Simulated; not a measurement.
Cu Kα1 powder pattern (kinematic, no thermal factors).
```json
{"2θ (°)": "12.47", "relative intensity": "3"}
{"2θ (°)": "16.65", "relative intensity": "2"}
{"2θ (°)": "20.86", "relative intensity": "3"}
{"2θ (°)": "23.83", "relative intensity": "100"}
{"2θ (°)": "24.20", "relative intensity": "5"}
{"2θ (°)": "25.09", "relative intensity": "56"}
{"2θ (°)": "25.27", "relative intensity": "6"}
{"2θ (°)": "26.98", "relative intensity": "71"}
{"2θ (°)": "29.21", "relative intensity": "3"}
{"2θ (°)": "31.87", "relative intensity": "4"}
{"2θ (°)": "34.87", "relative intensity": "38"}
{"2θ (°)": "38.15", "relative intensity": "3"}
{"2θ (°)": "41.67", "relative intensity": "8"}
{"2θ (°)": "41.90", "relative intensity": "87"}
{"2θ (°)": "45.37", "relative intensity": "83"}
{"2θ (°)": "45.38", "relative intensity": "1"}
{"2θ (°)": "47.25", "relative intensity": "2"}
{"2θ (°)": "48.77", "relative intensity": "14"}
{"2θ (°)": "49.46", "relative intensity": "51"}
{"2θ (°)": "50.54", "relative intensity": "12"}
{"2θ (°)": "55.62", "relative intensity": "10"}
{"2θ (°)": "60.57", "relative intensity": "2"}
{"2θ (°)": "63.46", "relative intensity": "30"}
{"2θ (°)": "66.21", "relative intensity": "11"}
{"2θ (°)": "66.36", "relative intensity": "3"}
{"2θ (°)": "67.68", "relative intensity": "10"}
{"2θ (°)": "71.03", "relative intensity": "18"}
{"2θ (°)": "72.00", "relative intensity": "9"}
{"2θ (°)": "76.37", "relative intensity": "2"}
{"2θ (°)": "76.53", "relative intensity": "14"}
{"2θ (°)": "78.98", "relative intensity": "31"}
{"2θ (°)": "81.33", "relative intensity": "2"}
{"2θ (°)": "81.64", "relative intensity": "2"}
{"2θ (°)": "82.03", "relative intensity": "11"}
{"2θ (°)": "86.02", "relative intensity": "11"}
{"2θ (°)": "86.24", "relative intensity": "2"}
```

The pattern is computed from a structure relaxed with the program, DFT PBE, scalar-relativistic, plane waves, PAW. No spin polarisation. Its elements are Al, As, In.

Task: Give the structure.

Result: AlIn₅As₆.
Space group P3m1 (No. 156). a = 4.309 Å, b = 4.309 Å, c = 21.279 Å, α = 90.00°, β = 90.00°, γ = 120.00°
| atom | site | symmetry | x | y | z |
| --- | --- | --- | --- | --- | --- |
| Al | 1c | 3m. | 0.6667 | 0.3333 | 0.1668 |
| In | 1c | 3m. | 0.6667 | 0.3333 | 0.4973 |
| In | 1c | 3m. | 0.6667 | 0.3333 | 0.8366 |
| In | 1b | 3m. | 0.3333 | 0.6667 | 0.0065 |
| In | 1b | 3m. | 0.3333 | 0.6667 | 0.3278 |
| In | 1b | 3m. | 0.3333 | 0.6667 | 0.6670 |
| As | 1c | 3m. | 0.6667 | 0.3333 | 0.2838 |
| As | 1c | 3m. | 0.6667 | 0.3333 | 0.6232 |
| As | 1c | 3m. | 0.6667 | 0.3333 | 0.9625 |
| As | 1b | 3m. | 0.3333 | 0.6667 | 0.1330 |
| As | 1b | 3m. | 0.3333 | 0.6667 | 0.4536 |
| As | 1b | 3m. | 0.3333 | 0.6667 | 0.7929 |

A pattern alone doesn't exclude other cells with like lines; this is the one computed.

It was reached by relaxing an invented guess, and it needn't be the stable form of this composition.

Wall-clock times with 12 atoms in the input, where recorded: PBE cell relaxation, 7.4 min; PBE single point, 9.3 min. They ran on one thread of Intel Xeon Platinum 8375C (Ice Lake). Launch command: `dft run input.yaml --threads 1 --pin off --max-ram 2560MiB --backend cpu --events-out ev --progress --plain --runs-dir out`. This isn't a like-for-like benchmark. The hosts were shared, and the program was a development build.
